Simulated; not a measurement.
Space group P-3m1 (No. 164). a = 3.026 Å, b = 3.026 Å, c = 5.609 Å, α = 90.00°, β = 90.00°, γ = 120.00°
| atom | site | symmetry | x | y | z |
| --- | --- | --- | --- | --- | --- |
| Co | 1a | -3m. | 0.0000 | 0.0000 | 0.0000 |
| Ge | 2d | 3m. | 0.6667 | 0.3333 | 0.7014 |

Equation of state of this CoGe2 structure (not necessarily the ground state), with shape and atoms relaxed at each volume where symmetry leaves them free. It has no gap at any of these volumes. Level of theory: DFT PBE, scalar-relativistic, plane waves, PAW.

Settings: cutoff 420 eV, Γ-centred mesh 18×18×8 on the computed 3-atom cell, Gaussian smearing of 0.10 eV; collinear spin from starting moments 0.7 0.0 0.0 μB.

```
V (Å³/atom)  E − E(largest V) (meV/atom)  P (GPa)
     13.044                        51.46    18.81
     13.489                         7.94    12.76
     13.934                       -20.19     7.71
     14.378                       -35.47     3.49
     14.823                       -40.06    -0.01
     15.268                       -35.81    -2.89
     15.712                       -24.30    -5.25
     16.305                         0.00    -7.71
```

Q: Fit a third-order Birch–Murnaghan equation, E = E0 + (9V0B0/16)·[(x − 1)³B0' + (x − 1)²(6 − 4x)] with x = (V0/V)^(2/3), to E(V).

A: V0 = 14.82 Å³/atom, B0 = 105 GPa, B0' = 5.3.

The cell was found from a structure generator's guess, not taken from experiment.

Timing: one of the runs behind this, the PBE cell relaxation (3 atoms in its input), needed 83 s of wall time on one thread of AMD EPYC 9R45 (Zen 5), with a peak memory of 0.8 GiB. Launch command: `dft run input.yaml --threads 1 --pin off --max-ram 2560MiB --backend cpu --events-out ev --progress --plain --runs-dir out`. The host was shared with other jobs. The program was a development build.
